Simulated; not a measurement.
The elements of this relaxed trial crystal are hidden behind letters.

```
lattice vectors (Å)
   2.0645    1.1919   12.3632
  -2.0645    1.1919   12.3632
   0.0000   -2.3839   12.3632
fractional positions
X 0.5879 0.5879 0.5879
X 0.4121 0.4121 0.4121
Z 0.8226 0.8226 0.8226
Z 0.1774 0.1774 0.1774
Z 0.0000 0.0000 0.0000
```

All numbers below come from DFT PBE, scalar-relativistic, plane waves, PAW. Cutoff 420 eV, Γ-centred 12×12×12 mesh (5-atom cell), Gaussian smearing of 0.10 eV, no spin polarisation.

- Space group: R-3m (No. 166)
- Conventional cell: a = 4.129 Å, c = 37.090 Å
- Volume per atom: 36.51 Å³
- Density: 4.40 g/cm³
- Formation energy: +0.19 eV/atom
- Gap on the 12×12×12 mesh of the 5-atom cell: 0 eV (a metal)

Energies are uncorrected and count from the elements' standard states at the same level.

Question: X is an s-block element of period 6 and Z is a p-block element of period 4. Which elements are they?

Answer: X = Cs, Z = Ge, so the formula is Cs2Ge3. Density times volume gives a mean mass of 4.40 × 36.51/1.6605 = 96.7 u per atom, and this set has 96.7 u. Around Cs lie 6 Ge at 3.73–3.77 Å, 6 Cs at 4.13 Å and 3 Ge at 4.37 Å; Ge on a site of symmetry 3m is surrounded by 3 Ge at 2.51 Å, 3 Cs at 3.73 Å, 6 Ge at 4.13 Å and 3 Cs at 4.37 Å; Ge on a site of symmetry -3m is surrounded by 6 Cs at 3.77 Å and 6 Ge at 4.13 Å. Other sets within the hints have nearly the same mass, so mass alone doesn't settle it; this one was computed.

Symmetry constrained the relaxation, so the result can be a saddle point. Another cell of Cs2Ge3 relaxed alike, in Immm, lies 209 meV/atom lower, so this cell isn't the stable form at this level.

Wall times with 5 atoms in the input, where recorded: PBE single point, 10 s; PBE cell relaxation (3 runs), 3 to 18 min each. They ran on one thread of Intel Xeon Platinum 8488C (Sapphire Rapids). Launch command: `dft run input.yaml --threads 1 --pin off --max-ram 2560MiB --backend cpu --events-out ev --progress --plain --runs-dir out`. This isn't a like-for-like benchmark. The hosts were shared with other jobs. The program was a development build.
